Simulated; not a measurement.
## Vibrational response of ScS

The calculation used DFT PBE, scalar-relativistic, plane waves, PAW. Cutoff 420 eV, 18×18×18 k-points (Γ-centred), Fermi-Dirac smearing of 0.15 eV. No spin polarisation. Phonons by linear response, acoustic sum rule imposed.

The cell, relaxed at this level:
```yaml
crystal:
  lattice:
    - [0.00000, 2.61093, 2.61093]
    - [2.61093, 0.00000, 2.61093]
    - [2.61093, 2.61093, 0.00000]
  atoms:
    - { symbol: Sc, position: [0.00000, 0.00000, 0.00000] }
    - { symbol: S, position: [0.50000, 0.50000, 0.50000] }
```

The cell was relaxed from a distorted copy of a database structure. In a metal, frequencies depend on the k mesh and the smearing, soft modes most.

(1) Is this structure stable against zone-centre distortions?

(2) List the optical modes at Γ (i marks imaginary ones).

Results:

(1) Yes, at Γ: no optical mode is imaginary. Strains and other wave vectors aren't tested by this run.

(2)
| frequency (cm⁻¹) | degeneracy |
| --- | --- |
| 298 | 3 |

The PBE phonon run behind this took 2.2 min of wall time on one thread of Intel Xeon at 2.5 GHz (Skylake/Cascade Lake), with a peak memory of 1 GiB. The host was shared, and the program was a development build.
